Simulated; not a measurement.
## 4 guesses for NaPr and where they end

Computed with DFT PBE, scalar-relativistic, plane waves, PAW, and for the lanthanide a 4f-in-core norm-conserving potential. Settings: cutoff 660 eV, Γ-centred meshes spaced at most about 0.3 Å⁻¹, and about 0.25 Å⁻¹ or finer for metals (2π included), Gaussian smearing. No spin polarisation in the final relaxations.

Each guess was relaxed in cell and atoms at zero pressure, within the symmetry of its start. These are static total energies at zero pressure. Coordination counts all near atoms (those within 1.25 times the shortest distance at each site; a plus sign parts nearer from farther groups).

| guess | made from | start group | V start (Å³/atom) | end group | V end (Å³/atom) | coordination at the end | gap on mesh (eV) | E over the lowest end (meV/atom) |
| --- | --- | --- | --- | --- | --- | --- | --- | --- |
| 1 | SrO type | Fm-3m | 21.5 | Fm-3m (rock salt) | 36.7 | Na 6, Pr 6 | 0 | 414 |
| 2 | MgNi type | Pm-3m | 25.3 | ? | ? | ? | ? | ? |
| 3 | SmTl type | P4/mmm | 23.2 | P4/mmm | 35.8 | Na 4+8, Pr 4+8 | 0 | 0 |
| 4 | random cell | F-43m | 27.9 | F-43m (zinc blende) | 48.9 | Na 4, Pr 4 | 0 | 1097 |

Guess 2 as it starts:

```cif
data_structure
_symmetry_space_group_name_H-M 'Pm-3m'
_symmetry_Int_Tables_number 221
_cell_length_a 3.6979
_cell_length_b 3.6979
_cell_length_c 3.6979
_cell_angle_alpha 90.000
_cell_angle_beta 90.000
_cell_angle_gamma 90.000
_cell_volume 50.57
loop_
_atom_site_label
_atom_site_type_symbol
_atom_site_symmetry_multiplicity
_atom_site_Wyckoff_symbol
_atom_site_fract_x
_atom_site_fract_y
_atom_site_fract_z
_atom_site_occupancy
Na1 Na 1 b 0.50000 0.50000 0.50000 1
Pr1 Pr 1 a 0.00000 0.00000 0.00000 1
```

Question: Fill in the missing row: what does this guess relax into, and where does it rank?

Answer: It ends in the caesium chloride type, space group Pm-3m (No. 221), with a = 4.117 Å, 34.9 Å³/atom and no gap. It lies 98 meV/atom over the lowest end, above guess 3 and below guess 1. Counting all near atoms, this end has Na 8+6, Pr 8+6 and the lowest (guess 3) has Na 4+8, Pr 4+8.

```
CELL_PARAMETERS angstrom
4.11689 0.00000 0.00000
0.00000 4.11689 0.00000
0.00000 0.00000 4.11689
ATOMIC_POSITIONS crystal
Na 0.50000 0.50000 0.50000
Pr 0.00000 0.00000 0.00000
```

Energies over the elements count from the elements' standard structures at the same level, with no fitted energy shifts.

Question: Is the lowest end bound against the elements?

Answer: No: its formation energy is +0.26 eV/atom. A positive value: parting into the elements would lower its energy.

Cells relaxed within their symmetry can be saddle points. A lower structure may well exist outside this small set. Some candidate types were left out of the draw beforehand, so a known form may be missing.

The lanthanide is trivalent by construction, without f bands, f moments or other valences. The reference runs of the other elements, and any phases without the lanthanide, used 420 eV, which shifts energies against them by under 10 meV/atom. The lanthanide's reference is the lowest of its hcp, dhcp and fcc cells.

Run times: 4 of the runs behind this (PBE cell relaxation; inputs of 2 atoms) took 92 s to 4.2 min of wall time each, on one thread of AMD EPYC (Zen 3). Launch command: `dft run input.yaml --threads 1 --pin off --max-ram 2560MiB --backend cpu --events-out ev --progress --plain --runs-dir out`. The hosts were shared, so the times are rough. The program was a development build.
